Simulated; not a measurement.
# CdPS3: one run, from forces to fields

Aim: for CdPS3, a known structure type filled with other elements, at an estimated volume, find its forces and stress, its levels, and how its atoms share the electrons. The atoms and the cell stay fixed.

Method: DFT, r2SCAN, no spin polarisation, plane waves, PAW.

## (1) The structure

It takes space group C2/m (No. 12, monoclinic). Conventional cell: a = 11.497 Å, b = 7.177 Å, c = 6.903 Å, α = 90.00°, β = 126.84°, γ = 90.00°. S (site symmetry m) has 1 P at 2.03 Å and 2 Cd at 2.73 Å as nearest neighbours. P (site symmetry m) is surrounded by 4 S at 2.03 to 2.17 Å. S (site symmetry 2) has 2 P at 2.17 Å as nearest neighbours. S (site symmetry m) has 1 P at 2.05 Å and 2 Cd at 2.73 Å as nearest neighbours. Cd (site symmetry 2) has 4 S at 2.73 Å as nearest neighbours.

In its conventional cell, by symmetry (the run takes the cell typed in the input):

```cif
data_structure
_symmetry_space_group_name_H-M 'C2/m'
_symmetry_Int_Tables_number 12
_cell_length_a 11.4971
_cell_length_b 7.1772
_cell_length_c 6.9031
_cell_angle_alpha 90.000
_cell_angle_beta 126.836
_cell_angle_gamma 90.000
_cell_volume 455.90
loop_
_atom_site_label
_atom_site_type_symbol
_atom_site_symmetry_multiplicity
_atom_site_Wyckoff_symbol
_atom_site_fract_x
_atom_site_fract_y
_atom_site_fract_z
_atom_site_occupancy
S1 S 4 i 0.31820 0.50000 0.95310 1
P1 P 4 i 0.65450 0.00000 0.59150 1
S2 S 4 h 0.00000 0.72100 0.50000 1
S3 S 4 i 0.70950 0.00000 0.35800 1
Cd1 Cd 4 g 0.00000 0.72850 0.00000 1
```

The run starts from a saved solution of this cell (checkpoint.read), perhaps found on another mesh.

## (2) Self-consistent run

File input.yaml:

```yaml
crystal:
  lattice:
    - [5.748538, 3.588606, 0.0]
    - [5.748538, -3.588606, 0.0]
    - [1.60997, -3.588606, -5.524925]
  atoms:
    - { symbol: S, position: [0.1818, 0.1349, 0.0469] }
    - { symbol: S, position: [0.8182, 0.8651, 0.9531] }
    - { symbol: P, position: [0.3455, 0.937, 0.4085] }
    - { symbol: P, position: [0.6545, 0.063, 0.5915] }
    - { symbol: S, position: [0.279, 0.221, 0.5] }
    - { symbol: S, position: [0.721, 0.779, 0.5] }
    - { symbol: S, position: [0.2905, 0.6485, 0.642] }
    - { symbol: S, position: [0.7095, 0.3515, 0.358] }
    - { symbol: Cd, position: [0.2715, 0.7285, 0.0] }
    - { symbol: Cd, position: [0.7285, 0.2715, 0.0] }
  symmetry: { tolerance: 0.0003 }
kpoints:
  mp_grid: { grid: [5, 5, 5], shift: [0, 0, 0] }
  band_path:
    path:
      - [0.0, 0.0, 0.0]
      - [-0.40209329, 0.40209329, 0.40209329]
      - [0.40209329, 0.59790671, 0.59790671]
      - [0.5, 0.5, 0.5]
      - [0.0, 0.0, 0.0]
      - [0.5, 0.5, 0.0]
      - [0.25022696, 0.74977304, 0.24977304]
      - [-0.25022696, 0.25022696, -0.24977304]
      - [0.0, 0.0, -0.5]
      - [0.0, 0.0, 0.0]
      - [0.0, 0.5, 0.0]
    npoints: 6
magnetization:
  spin_polarized: false
scf:
  occupations: { method: fermi_dirac }
  lower_state_search: "off"
  max_iter: 200
hamiltonian:
  pseudopotentials: { kind: paw }
  xc: r2scan
basis:
  ecutwfc: 500
  fft_grid_basis: typed
output:
  forces: true
  stress: true
  eigenvalues: true
  bader: true
  populations: true
  elf: true
  write_potential: true
  volumetric_format: npy
  dos:
    e_range: [-12, 8]
    de: 0.05
    projected: { site_lists: { Cd: [Cd], P: [P], S: [S] } }
checkpoint:
  read: saved_state
```

What it wrote:

```text
Warning: RAYON_NUM_THREADS=1 ignored (pool sized by the plan → 1); use --threads N
Engine: dft, aarch64-unknown-linux-gnu
Pseudopotentials: kind: paw
Pseudopotential: S, paw, valence charge 6, recommended cutoff 500 eV (meta_gga), S.paw
Pseudopotential: P, paw, valence charge 5, recommended cutoff 500 eV (meta_gga), P.paw
Pseudopotential: Cd, paw, valence charge 20, recommended cutoff 500 eV (meta_gga), Cd.paw
Functional definition: r2SCAN
  parameter k0 = 0.174
  parameter k1 = 0.065
  parameter a1 = 4.9479
  exchange = r2scan_x(k0 = k0, k1 = k1, a1 = a1)
  correlation = r2scan_c
Crystal: 10 atoms, lattice volume = 227.950 Å³
Basis set: ecut = 500 eV, 5785 PW (Γ), exchange–correlation on 200×200×200 points (64 copies of the dense FFT grid, shifted against one another)
Bands: 53, of which v1, the nominal top of the filled ones, is band 43 counted from 1 (42 counted from 0)
Symmetry: 4 space group operations
Space group: C2/m (ITA 12), of the structure as read, at distance tolerance 1.8e-3 Å
k-points: 39 of 125
Non-local potential: S, projectors of the file, l = 0: 2, l = 1: 2, l = 2: 2
Non-local potential: P, projectors of the file, l = 0: 2, l = 1: 2, l = 2: 2
Non-local potential: Cd, projectors of the file, l = 0: 3, l = 1: 2, l = 2: 2, l = 3: 1
PAW form: soft (Blöchl's): semilocal exchange-correlation on the pseudo side does not see the compensation charge
PAW frozen core: S, regenerated for the run's functional (the file was generated under x = pbe(κ = 0.804, μ = 0.2195149727645171), c = pbe(β = 0.06672455060314922))
PAW frozen core: P, regenerated for the run's functional (the file was generated under x = pbe(κ = 0.804, μ = 0.2195149727645171), c = pbe(β = 0.06672455060314922))
PAW frozen core: Cd, regenerated for the run's functional (the file was generated under x = pbe(κ = 0.804, μ = 0.2195149727645171), c = pbe(β = 0.06672455060314922))
PAW one-centre angular grid: S, 302 points (default); XC on 160 Gauss nodes
PAW one-centre angular grid: P, 302 points (default); XC on 160 Gauss nodes
PAW one-centre angular grid: Cd, 590 points (default); XC on 160 Gauss nodes
Initial density: read from a saved state, or passed on in memory by an earlier SCF of this step, an earlier step, the calling program or the single point that the run made first
Initial wavefunctions: pseudopotential atomic-orbital guess
Functional: x = r2scan, c = r2scan; τ floored in thin density (d = 2e-4 eV/Å³)
iter 1 solved again at ethr=1.39e-6 eV; its pass at ethr=3.10e-3 eV (dr2=1.20e-3 eV) is discarded
SCF iter   1: F=-23491.237619 eV  HF=-23491.235469 eV  |F-HF|=2.15e-3  |Δ(HF+E_count)|=         —  Δρ=5.75e-4  dr2=2.73e-4  dr2_τ=5.42e-4  ethr=1.39e-6  ⟨swp⟩=3.7  Hψ=14954  notcnv=0
preconditioner: auto → Kerker (q_TF=auto, 2.319 Å⁻¹)  [metal: Δε(μ)=0.018 eV  Ē_g=10.639 eV  σ=0.100 eV  W_gap=0.04  n_scr=58 (ndim 8)  ℏωp=20.6 eV  f_vac=0.010  D(μ)=6.26/eV (n_scr^D=50)]
SCF iter   2: F=-23491.237735 eV  HF=-23491.237530 eV  |F-HF|=2.05e-4  |Δ(HF+E_count)|=   2.06e-3  Δρ=3.15e-4  dr2=1.15e-4  dr2_τ=9.48e-5  ethr=3.18e-7  ⟨swp⟩=2.0  Hψ=3665  notcnv=0
SCF iter   3: F=-23491.237772 eV  HF=-23491.237769 eV  |F-HF|=3.25e-6  |Δ(HF+E_count)|=   2.39e-4  Δρ=5.16e-5  dr2=1.14e-5  dr2_τ=1.17e-6  ethr=1.33e-7  ⟨swp⟩=2.0  Hψ=3611  notcnv=0
SCF iter   4: F=-23491.237687 eV  HF=-23491.237686 eV  |F-HF|=6.74e-7  |Δ(HF+E_count)|=   8.26e-5  Δρ=2.25e-5  dr2=1.40e-6  dr2_τ=2.59e-7  ethr=1.33e-8  ⟨swp⟩=2.6  Hψ=3805  notcnv=0
SCF iter   5: F=-23491.237687 eV  HF=-23491.237687 eV  |F-HF|=5.47e-8  |Δ(HF+E_count)|=   8.94e-7  Δρ=6.57e-6  dr2=1.78e-7  dr2_τ=8.40e-9  ethr=1.63e-9  ⟨swp⟩=2.6  Hψ=3938  notcnv=0
SCF iter   6: F=-23491.237687 eV  HF=-23491.237687 eV  |F-HF|=3.78e-9  |Δ(HF+E_count)|=   9.55e-8  Δρ=2.52e-6  dr2=3.48e-8  dr2_τ=1.03e-9  ethr=1.16e-10  ⟨swp⟩=11.8  Hψ=15358  notcnv=0
SCF 1 converged in 6 iterations: F = -23491.237687 eV  dr2 = 3.48e-8
NSCF: frozen V_eff on 61 k-points
SCF converged after 6 iterations
Free energy (F): -23491.237687 eV
Harris-Foulkes:  -23491.237687 eV  (|F-HF|=3.78e-9)
Internal energy: -23491.037340 eV  (E = F + TS)
E sigma→0 (E₀):  -23491.137514 eV
Entropy (-TS):   -0.200347 eV (-20.035 meV/atom)
Fermi energy:    7.820468 eV
--- Per-component energies (eV) ---
  E_band       = -1163.535532
  E_kinetic    = 1792.643232
  E_local      = -9861.231973  (includes V_loc(G=0)·N_el)
  E_nonlocal   = 304.819413
  E_hartree    = 4444.919093
  E_xc         = -1001.248818
  E_vxc        = -1187.289623  (∫ρ·V_xc dr)
  E_paw        = -13021.300707  (= ΣΔE_a)
  E_vpaw       = -1170.673700  (= ΣTr[D̂ρ^β])
  E_aug_tail   = 0.000018  (compensation charges beyond the density's cutoff)
  E_vtau       = 68.369717  (kinetic-family band-sum trace: ∫τ·v_τ [+ j·A + Jᵃ·Aᵃ] dr)
  E_ewald      = -6147.667772
  E_core_change = -1.969826  (= ΣΔE_core)
  E_smearing   = -0.200347  (= −TS)
  E_closure    = 0.000000  (closes the sum)
  Σ components = -23491.237687   (vs F -23491.237687, Δ=0.00e0)
--- Forces (eV/Å), atoms counted from 1 ---
  atom   1  S     -0.20508138     0.00000000    -0.25656124
  atom   2  S      0.20508138     0.00000000     0.25656124
  atom   3  P      0.33084066     0.00000000    -0.45348601
  atom   4  P     -0.33084066     0.00000000     0.45348601
  atom   5  S      0.00000000    -0.68656456     0.00000000
  atom   6  S      0.00000000     0.68656456     0.00000000
  atom   7  S      0.00390329     0.00000000     0.24090866
  atom   8  S     -0.00390329     0.00000000    -0.24090866
  atom   9  Cd     0.00000000    -0.28733877     0.00000000
  atom  10  Cd     0.00000000     0.28733877     0.00000000
  max |Σ_I F_I| component: 5.55e-17 eV/Å
--- Stress (GPa, compression-positive) ---
       -0.125541       0.000000      -0.921074
        0.000000       2.129850       0.000000
       -0.921074       0.000000      -2.800305
  P = ⅓ Tr σ = -0.2653 GPa (-2.653 kbar)
--- Band table (eV; the first three rows and the last of 39) ---
  k-point 0: bands = ["-98.8092", "-98.8090", "-58.9947", "-58.9943", "-58.9694", "-58.9640", "-58.9444", "-58.9440", "-10.8250", "-9.2903", "-7.7174", "-7.5395", "-7.4942", "-7.3805", "-4.0631", "-2.9203", "-2.4157", "-2.2992", "-2.2817", "-2.2415", "-2.2058", "-2.1913", "-2.1683", "-2.1143", "-2.0135", "-1.9792", "-0.5101", "0.1634", "0.2262", "0.8923", "0.9653", "2.1366", "2.6741", "2.8924", "2.8947", "3.1254", "3.6533", "3.8365", "4.3453", "4.8367", "4.8555", "5.2589", "7.4344", "7.8707", "8.1320", "8.4231", "8.6702", "9.3075", "9.7320", "10.0142", "10.2559", "11.1241", "11.6136"]
  k-point 1: bands = ["-98.8092", "-98.8090", "-58.9947", "-58.9943", "-58.9694", "-58.9640", "-58.9444", "-58.9440", "-10.7975", "-9.2954", "-7.7432", "-7.5680", "-7.5423", "-7.3819", "-3.9944", "-2.7617", "-2.4356", "-2.2825", "-2.2671", "-2.2557", "-2.2504", "-2.1997", "-2.1684", "-2.1205", "-2.0287", "-2.0230", "-0.4937", "0.0787", "0.3716", "0.8940", "1.1075", "2.1345", "2.7444", "2.7700", "3.0391", "3.1733", "3.5354", "3.6171", "4.2580", "4.7714", "4.8407", "4.9856", "7.7374", "7.7810", "8.1859", "8.2994", "8.4890", "9.5599", "10.1407", "10.4246", "10.5160", "11.1888", "11.5393"]
  k-point 2: bands = ["-98.8092", "-98.8090", "-58.9947", "-58.9943", "-58.9694", "-58.9640", "-58.9444", "-58.9440", "-10.7506", "-9.3070", "-7.7737", "-7.6765", "-7.5632", "-7.3841", "-3.8568", "-2.5979", "-2.5012", "-2.3352", "-2.2841", "-2.2793", "-2.2251", "-2.2126", "-2.1686", "-2.1091", "-2.0370", "-1.9546", "-0.4738", "0.1191", "0.3958", "0.9039", "1.2572", "2.3039", "2.4122", "2.8242", "2.9774", "3.0725", "3.7351", "3.8586", "3.9665", "4.6054", "4.6357", "4.6820", "7.6531", "7.8821", "8.2610", "8.2666", "8.5483", "9.9208", "10.3404", "10.6977", "10.9969", "11.1529", "11.3305"]
  k-point 38: bands = ["-98.8092", "-98.8090", "-58.9947", "-58.9943", "-58.9693", "-58.9641", "-58.9444", "-58.9440", "-10.6554", "-9.4737", "-7.8456", "-7.5868", "-7.5866", "-7.3863", "-3.6978", "-2.5439", "-2.4509", "-2.4478", "-2.3041", "-2.2594", "-2.2393", "-2.1995", "-2.1871", "-2.1732", "-2.0543", "-1.7000", "-0.0875", "0.0320", "0.5042", "0.8199", "1.0893", "1.5052", "2.2184", "3.0783", "3.1709", "3.2833", "3.6383", "3.8393", "3.8570", "4.1771", "4.4494", "4.8412", "7.5045", "8.1756", "8.2060", "8.6907", "9.3019", "9.9172", "10.1556", "10.5177", "11.0018", "11.2487", "11.5007"]
--- Löwdin populations: 10 sites ---
  site symbol       q [e]
     0      S      6.4959
     1      S      6.4959
     2      P      4.2585
     3      P      4.2585
     4      S      6.2837
     5      S      6.2837
     6      S      6.4975
     7      S      6.4975
     8     Cd     18.9226
     9     Cd     18.9226
  spilling = 0.012599 (of n_electrons = 86.000000)
--- Bader charges: 10 sites ---
  site symbol  charge [e]  shift [e]
     0      S     -0.7253     0.0034
     1      S     -0.7253     0.0034
     2      P      1.1518     0.0129
     3      P      1.1517     0.0129
     4      S     -0.5419     0.0061
     5      S     -0.5419     0.0061
     6      S     -0.7142     0.0043
     7      S     -0.7142     0.0043
     8     Cd      0.8297     0.0010
     9     Cd      0.8297     0.0010
  estimated error of the sums over rays = 3.3e-4 e
```

It took 3.6 min on 1 thread of an Arm CPU, shared host; peak memory 1.2 GiB.

## (3) How far from equilibrium

The largest forces, with each atom's nearest neighbour:

| atom | force (eV/Å) | nearest | distance (Å) | direction |
| --- | --- | --- | --- | --- |
| S5 | 0.687 | P3 | 2.17 | (others are as near) |
| S6 | 0.687 | P3 | 2.17 | (others are as near) |
| P3 | 0.561 | S1 | 2.03 | away from it |
| P4 | 0.561 | S2 | 2.03 | away from it |
| S1 | 0.328 | P3 | 2.03 | towards it |
| S2 | 0.328 | P4 | 2.03 | towards it |
| Cd9 | 0.287 | S1 | 2.73 | (others are as near) |
| Cd10 | 0.287 | S1 | 2.73 | (others are as near) |

Diagonalising the stress gives -3.09, 0.16, 2.13 GPa, so P = -0.27 GPa (positive in compression).

## (4) Band structure

bands.tsv at the labelled points (eV, zero at the Fermi level):

| point | band 42 | band 43 | band 44 | band 45 | band 46 | band 47 |
| --- | --- | --- | --- | --- | --- | --- |
| Γ | -2.56 | -0.39 | 0.05 | 0.31 | 0.60 | 0.85 |
| C | -2.98 | -0.32 | 0.35 | 0.39 | 0.87 | 1.48 |
| C2 | -2.98 | -0.32 | 0.35 | 0.39 | 0.87 | 1.48 |
| Y2 | -3.07 | -0.35 | 0.32 | 0.40 | 0.90 | 1.53 |
| Γ | -2.56 | -0.39 | 0.05 | 0.31 | 0.60 | 0.85 |
| M2 | -2.96 | 0.05 | 0.46 | 0.63 | 0.84 | 1.40 |
| D | -3.22 | -0.12 | 0.19 | 0.66 | 0.77 | 1.03 |
| D2 | -3.22 | -0.12 | 0.19 | 0.66 | 0.77 | 1.03 |
| A | -3.20 | -0.16 | 0.14 | 0.38 | 0.44 | 0.73 |
| Γ | -2.56 | -0.39 | 0.05 | 0.31 | 0.60 | 0.85 |
| L2 | -3.04 | -0.26 | 0.50 | 0.75 | 0.83 | 1.11 |

The same bands between the corners:

```
distance (1/Å)  band 44  band 45
          0.00     0.05     0.31
          0.23     0.12     0.47
          0.47     0.29     0.36
          0.70     0.35     0.39
          0.99     0.07     0.34
          1.28     0.07     0.34
          1.57     0.35     0.39
          1.63     0.34     0.39
          1.68     0.33     0.39
          1.74     0.32     0.40
          1.97     0.01     0.53
          2.20     0.24     0.41
          2.42     0.05     0.31
          2.61     0.12     0.48
          2.80     0.30     0.69
          2.99     0.46     0.63
          3.14     0.45     0.53
          3.29     0.36     0.60
          3.43     0.19     0.66
          3.66     0.39     0.73
          3.89     0.39     0.73
          4.11     0.19     0.66
          4.26     0.09     0.59
          4.41     0.10     0.44
          4.55     0.14     0.38
          4.74     0.01     0.45
          4.93    -0.02     0.38
          5.12     0.05     0.31
          5.33     0.07     0.48
          5.54     0.32     0.62
          5.75     0.50     0.75
```

## (5) States by energy

States per cell by energy window, from dos.tsv and pdos.tsv (tetrahedra; eV from the Fermi level):

| from | to | total | Cd s | P p | S p |
| --- | --- | --- | --- | --- | --- |
| -8.0 | -7.0 | 5.46 | 0.19 | 1.50 | 3.01 |
| -7.0 | -6.0 | 4.41 | 0.25 | 0.98 | 2.66 |
| -6.0 | -5.0 | 4.80 | 0.49 | 0.52 | 3.33 |
| -5.0 | -4.0 | 7.39 | 0.14 | 0.14 | 6.63 |
| -4.0 | -3.0 | 7.66 | 0.05 | 0.07 | 7.15 |
| -3.0 | -2.0 | 1.42 | 0.01 | 0.01 | 1.35 |
| -2.0 | -1.0 | 0.00 | 0.00 | 0.00 | 0.00 |
| -1.0 | 0.0 | 1.96 | 0.48 | 0.33 | 0.74 |
| 0.0 | 1.0 | 6.36 | 1.35 | 0.73 | 2.48 |
| 1.0 | 2.0 | 2.73 | 0.29 | 0.76 | 0.87 |
| 2.0 | 3.0 | 5.97 | 0.22 | 1.75 | 1.75 |

## (6) Charges

Gathered by element (positive charge: electrons given up): Löwdin charges also hold the electrons that the projection spills.

| element | atoms | Bader charge (e) | Bader volume (Å³) | Löwdin charge (e) |
| --- | --- | --- | --- | --- |
| S | 6 | -0.73 to -0.54 | 26.0 to 27.9 | -0.50 to -0.28 |
| P | 2 | +1.15 | 12.0 | +0.74 |
| Cd | 2 | +0.83 | 21.4 | +1.08 |

Löwdin charges rest on a small set of atomic orbitals that misses 1.3 % of the electrons, so they need not add up to the cell's charge and can differ from Bader's even in sign.

## (7) Maps of the fields

Maps in the plane spanned by b and c at height 0.279 along a (axes of the input's cell), one cell: b runs left to right (21 points from zero), c bottom to top (21 points), 61° apart. These are the smooth PAW fields, not the true ones near the nuclei.

Valence density. Ten steps from '0' (0.02 e/Å³) to '9' (25.70 e/Å³), finer at the low end (step k begins (100^(k/10) - 1)/99 of the way up):
```
112221000000136897410
001110000000013566410
000000000000111233210
000000000011221111100
000000000012332210000
001100000012333321000
012221000012322321000
123332100012330232100
123333310001233333211
123312321000123333222
223321332000011223322
222333332100000112222
122223332100000001221
222212221100000000122
332111111000000000122
332100000000000000012
333210000000111000012
333210000001234310112
333321000001357642112
233321000001368974112
223321000000258997311
```

ELF. Ten even steps from '0' (0.01) to '9' (0.93):
```
689999830001135786411
147888610011112455421
001344200035531133211
000000000267886211110
123100000478899841100
478863000589768984101
589998510489701686201
489999850179930177411
479878983039994378743
678500797104998788876
888710498500588778985
498875799720035557851
068888999830001224640
346667999730000002465
986434687510000001378
998521143100111001468
888631000001122111467
778863000001233311378
877887300011345541169
998999710011357864138
999999830001247985315
```

Atoms within 0.2 Å of the plane, in fractions of b and c: S at (0.22, 0.50), S at (0.65, 0.64), Cd at (0.73, 0.00).

At the density minimum on some short contacts:

| contact | length (Å) | minimum at (fraction) | density (e/Å³) | ELF |
| --- | --- | --- | --- | --- |
| S1–P3 | 2.035 | none clear | – | – |
| Cd9–S1 | 2.731 | 0.47 | 0.283 | 0.20 |

```
fraction  S1–P3  Cd9–S1
     0.2  0.858    7.62
     0.3    1.2    1.64
     0.4   1.16   0.398
     0.5   1.04    0.29
     0.6   1.01   0.471
     0.7  0.877   0.906
     0.8  0.471     1.2
```

(Smooth valence density in e/Å³ at fractions of each contact.)

## (8) What came out

| quantity | value |
| --- | --- |
| largest force | 0.687 eV/Å on S |
| pressure | -0.3 GPa |
| formation energy (elements from separate runs) | -0.15 eV/atom |
| character | metal |
| density of states, mean within 0.25 eV of the Fermi level | 6.8 per eV per cell |
| Bader charges | S -0.73 to -0.54, P +1.15, Cd +0.83 e |

**Reading.** Bands cross the Fermi level: a metal; within 0.25 eV of the Fermi level the density of states averages 6.8 per eV per cell, mostly S p (38 %), Cd s (23 %) and P p (14 %). The atoms are not at rest: the largest force, 0.69 eV/Å, acts on S. Set against separate runs on the elements (alpha-S8 (Fddd), P black phosphorus, Cd hcp), it forms at -0.15 eV per atom, which says nothing yet of rival compounds. The cell is close to its equilibrium volume (-0.3 GPa) for these atomic positions, and unequal principal stresses would change its shape.
